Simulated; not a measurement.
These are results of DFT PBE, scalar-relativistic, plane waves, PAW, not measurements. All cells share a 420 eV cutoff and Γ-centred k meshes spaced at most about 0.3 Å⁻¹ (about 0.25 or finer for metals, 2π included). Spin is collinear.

All energies are static (0 K, no zero-point motion).

Compare these two cells of Mn2B2S, each relaxed at this level.

1. (opposed, unequal moments (Mn +0.5, Mn -1.1 μB) on the magnetic atoms; signs in the order of the file + − 0 0 0)

```xyz
5
Lattice="3.7123 0.0000 0.0000 -1.8562 3.2150 0.0000 0.0000 0.0000 4.9375" Properties=species:S:1:pos:R:3 pbc="T T T"
Mn    0.0000    2.1433    0.0000
Mn    0.0000    0.0000    0.0000
B     1.8562    1.0717    0.8407
B     1.8562    1.0717    4.0968
S     0.0000    2.1433    2.4688
```

2. (parallel moments up to 2.3 μB)

```xyz
5
Lattice="2.6346 0.0000 0.0000 0.0000 2.6346 0.0000 0.0000 0.0000 8.4771" Properties=species:S:1:pos:R:3 pbc="T T T"
Mn    0.0000    0.0000    6.1863
Mn    0.0000    0.0000    2.2908
B     0.0000    0.0000    4.2385
B     1.3173    1.3173    4.2385
S     0.0000    0.0000    0.0000
```

Problem. Which form is favoured at zero pressure, and by what margin per atom?

Solution. Cell 2 is lower, by 32 meV/atom. Cell 1 has space group P-6m2 (No. 187), 11.8 Å³/atom and no gap on its mesh; cell 2 has space group P4/mmm (No. 123), 11.8 Å³/atom and no gap. Counting B or S atoms around Mn (for each partner element, those within 1.25 times its shortest distance or 1.15 times the sum of covalent radii, where it is the nearest in units of that sum or under 1.3; a slash parts the counts of unlike sites), cell 1 has Mn 6/8 and cell 2 has Mn 2. Cell 1 holds B–B pairs (shortest 1.68 Å); cell 2 holds B–B nets (shortest 1.86 Å). Their magnetic states differ too, which can make part of the margin. Even the lower one lies +0.77 eV/atom against the reference forms of the elements (uncorrected), so neither is stable at this level. In cell 1, Mn on its first site is surrounded by 3 Mn at 2.14 Å, 6 B at 2.30 Å and 2 S at 2.47 Å; B has 1 B at 1.68 Å, 6 Mn at 2.30 Å and 3 S at 2.69 Å; S has 2 Mn at 2.47 Å and 6 B at 2.69 Å; 1 more site not described. In cell 2, around Mn lie 1 B at 1.95 Å and 1 S at 2.29 Å; B on its first site has 4 B at 1.86 Å and 2 Mn at 1.95 Å; around S lie 2 Mn at 2.29 Å and 4 S at 2.63 Å; 1 more site not described. Both come from invented guesses. The lowest form computed isn't among them: it has space group P-3m1 (No. 164), 10.9 Å³/atom and lies 0.35 eV/atom below the best shown. The two hold different spin states, and a Hubbard U can change their order.

No Hubbard U is applied to the 3d shell of Mn. Another magnetic order may lie lower. Cells relaxed within their symmetry can be saddle points. Some types were kept out of the candidates beforehand, so the set may lack a known form.
